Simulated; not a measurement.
YCl3 in the BiF3-type structure

Computed with an electronic-structure code (plane waves, PAW, 420 eV cutoff): PBE, scalar-relativistic, no spin polarisation, Γ-centred 10×10×10 mesh, 0.05 eV Gaussian smearing; PAW files: the program's generated set soft_2.

```
Y Cl
1.0
     0.00000    3.46230    3.46230
     3.46230    0.00000    3.46230
     3.46230    3.46230    0.00000
Y Cl
1 3
Direct
  0.00000 0.00000 0.00000
  0.50000 0.50000 0.50000
  0.25000 0.25000 0.25000
  0.75000 0.75000 0.75000
```

The start was a prototype's sites filled with these elements. The Crystallography Open Database lists the compound in space group C2/m, so this is a trial structure.

The geometry was relaxed with PBE and stays fixed; the gap of the first row includes a band path, the others are on their meshes. A negative pressure means that the level wants a smaller cell.

| level | k-mesh | gap (eV) | P (GPa) | rough cost (core-min) |
| --- | --- | --- | --- | --- |
| PBE | 10×10×10 | 2.17 | 0.0 | – |
| PBEsol | 10×10×10 | 2.10 | -3.6 | 0.1 |
| PBE with spin–orbit coupling | 10×10×10 | 2.15 | 0.0 | 0.7 |
| r²SCAN | 10×10×10, 500 eV | 2.56 | -0.6 | 0.25 |

Question: What do the gap and the pressure become under LDA (10×10×10)?

Answer: Gap 2.04 eV, pressure -6.0 GPa; cost of the order of 6 core-seconds.

Question: Give the gap and the pressure for HSE06 (4×4×4).

Answer: Gap 3.30 eV, pressure -1.2 GPa; cost of the order of 30 core-seconds.

**Reading the ladder.**

To first order a pressure P at this geometry moves the equilibrium volume by ΔV/V ≈ P/B0, with B0 = 65 GPa from PBE's equation of state: r²SCAN −0.62/64.5 = −1.0 %, about 20.6 Å³/atom; PBEsol −3.61/64.5 = −5.6 %, about 19.6 Å³/atom; LDA −5.98/64.5 = −9.3 %, about 18.8 Å³/atom; HSE06 −1.19/64.5 = −1.8 %, about 20.4 Å³/atom (from 20.75). These are estimates, not relaxations, and those over 6 % overshoot where the cell shrinks, since it stiffens.

The pressures rise from LDA over PBEsol to PBE. The gradient terms favour an uneven density and so weaken the binding; PBEsol's are smaller than PBE's, and LDA has none.

Spin–orbit coupling leaves the gap on the mesh nearly as it is, so the states at the edges carry little orbital momentum on heavy atoms, or both edges shift alike.

HSE06 widens the gap from 2.17 to 3.30 eV (meshes differ): its quarter of short-range exact exchange removes part of the self-interaction that holds occupied states too high in PBE.

Semilocal functionals underestimate band gaps, commonly by a third or more.

The hybrid's mesh is coarser. The hybrid's pressure is less tightly converged. Pressures are a third of the stress tensor's trace; costs are rough, on shared cores (Arm Neoverse V1).
